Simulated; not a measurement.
Method: DFT PBE, scalar-relativistic, plane waves, PAW. Cutoff 420 eV, Γ-centred meshes of about 0.25 Å⁻¹ or finer for metals and 0.3 Å⁻¹ for insulators (2π included), Gaussian smearing. These runs have no spin polarisation.

These are static total energies at zero pressure.

Compare these two cells of Ta2NiP4, each relaxed at this level.

A.

```yaml
crystal:
  lattice:
    - [-2.88252, 2.88252, 3.22126]
    - [2.88252, -2.88252, 3.22126]
    - [2.88252, 2.88252, -3.22126]
  atoms:
    - { symbol: Ta, position: [0.50000, 0.00000, 0.50000] }
    - { symbol: Ta, position: [0.00000, 0.50000, 0.50000] }
    - { symbol: Ni, position: [0.50000, 0.50000, 0.00000] }
    - { symbol: P, position: [0.50000, 0.50000, 0.50000] }
    - { symbol: P, position: [0.00000, 0.00000, 0.50000] }
    - { symbol: P, position: [0.50000, 0.00000, 0.00000] }
    - { symbol: P, position: [0.00000, 0.50000, 0.00000] }
```

B.

```yaml
crystal:
  lattice:
    - [-2.96458, 2.96458, 3.20030]
    - [2.96458, -2.96458, 3.20030]
    - [2.96458, 2.96458, -3.20030]
  atoms:
    - { symbol: Ta, position: [0.75000, 0.25000, 0.50000] }
    - { symbol: Ta, position: [0.25000, 0.75000, 0.50000] }
    - { symbol: Ni, position: [0.00000, 0.00000, 0.00000] }
    - { symbol: P, position: [0.26471, 0.26471, 0.52943] }
    - { symbol: P, position: [0.26471, 0.73529, 0.00000] }
    - { symbol: P, position: [0.73529, 0.73529, 0.47057] }
    - { symbol: P, position: [0.73529, 0.26471, 0.00000] }
```

Question: Which is lower in energy, and by how much?

Answer: A is lower, by 147 meV/atom. A has space group I4/mmm (No. 139), 15.3 Å³/atom and no gap on its mesh; B has space group I4/mmm (No. 139), 16.1 Å³/atom and no gap. Counting P atoms around Ni and Ta (those within 1.25 times the shortest such distance or 1.15 times the sum of covalent radii), A has Ta 8, Ni 8 and B has Ta 8, Ni 4. The denser one is the lower, and pressure would at first widen the difference. In A, Ta has 8 P at 2.60 Å, 2 Ni at 2.88 Å and 2 Ta at 3.22 Å; around Ni lie 8 P at 2.60 Å and 4 Ta at 2.88 Å; P has 2 Ni at 2.60 Å, 4 Ta at 2.60 Å, 4 P at 2.88 Å and 2 P at 3.22 Å. In B, around Ta lie 8 P at 2.64 Å, 2 Ta at 3.20 Å and 4 Ni at 3.37 Å; Ni has 4 P at 2.22 Å and 8 Ta at 3.37 Å; P has 1 Ni at 2.22 Å and 4 Ta at 2.64 Å. Both come from trial cells of a structure search, whose lowest cell (C2/m, 15.1 Å³/atom) lies 0.34 eV/atom below the lower of the two.

Spin–orbit coupling, which can matter for Ta, is left out. Trial moments fell under 0.15 μB along the way in I4/mmm; another start might hold them. Cells relaxed within their symmetry can be saddle points. Some candidate types were left out of the draw beforehand, so a known form may be missing.

Cost: 5 of the runs behind this (PBE cell relaxation; inputs of 7 atoms) needed 90 s to 3.6 min of wall time each (median 2.1 min), on one thread of Arm Neoverse V1. Launch command: `dft run input.yaml --threads 1 --pin off --max-ram 2560MiB --backend cpu --events-out ev --progress --plain --runs-dir out`. The hosts were shared, and the program was a development build.
